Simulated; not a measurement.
HfSi2As4 (MoSi2N4-type monolayer), relaxed with r2SCAN. The sheet's in-plane cell has a = 3.764 Å, b = 3.764 Å (γ = 120.0°), and its outermost atoms lie 9.75 Å apart along the normal. Around Hf lie 6 As at 2.66 Å; around As lie 1 Si at 2.31 Å and 3 Hf at 2.66 Å; around Si lie 4 As at 2.31–2.40 Å; around As lie 3 Si at 2.40 Å.

```
Hf As Si
1.0
     3.76448    0.00000    0.00000
    -1.88224    3.26014    0.00000
     0.00000    0.00000   43.57377
Hf As Si
1 4 2
Direct
  0.00000 0.00000 0.29834
  0.33333 0.66667 0.33371
  0.66667 0.33333 0.26298
  0.66667 0.33333 0.41025
  0.33333 0.66667 0.18644
  0.33333 0.66667 0.38667
  0.66667 0.33333 0.21002
```
Periodic in the plane only; c spans the vacuum.

The questions ask for values computed with a plane-wave code on this geometry. (Calculated; non-magnetic; the phase may be known or hypothetical.)

Given (12×12×1 mesh): r2SCAN gives no gap: the lowest nominally empty band dips 0.88 eV below the top of the last filled one (its bottom at M, the top at Γ), so the cell is a metal or semimetal at this level.

Problem. Estimate the gap with PBE on 12×12×1.

Solution. With PBE the bands overlap by 1.08 eV (counted from 1, band 47 peaks at Γ and band 48 bottoms out at M): no gap.

Problem. What does PBE+SOC give for the gap (12×12×1 mesh)?

Solution. With PBE+SOC the bands overlap by 0.93 eV (counted from 1, band 94 peaks at Γ and band 95 bottoms out at M): no gap. Spin-orbit coupling itself accounts for +0.145 eV.

Problem. What do these levels agree on?

Solution. No level opens a gap, but no hybrid is among them, and semilocal functionals can close a real gap.

Only the levels marked +SOC include spin-orbit coupling.

For some runs the program warns that the potential is rough where the density is thin, which bears on empty states near the vacuum.

Run times: 5 timed runs behind this (inputs of 7 atoms) took 17 s to 2.3 min of wall time each (median 63 s), on 4 threads of Arm Neoverse V2. Among them: PBE band structure, 17 s; r2SCAN single point, 25 s; PBE relaxation, 63 s; r2SCAN relaxation, 83 s. Launch command: `dft run input.yaml --threads 4 --pin off --max-ram 5529MiB --backend cpu --events-out ev --progress --plain --runs-dir out`. Each time covers all that its run computed. The hosts were shared with other jobs. The program was a development build.
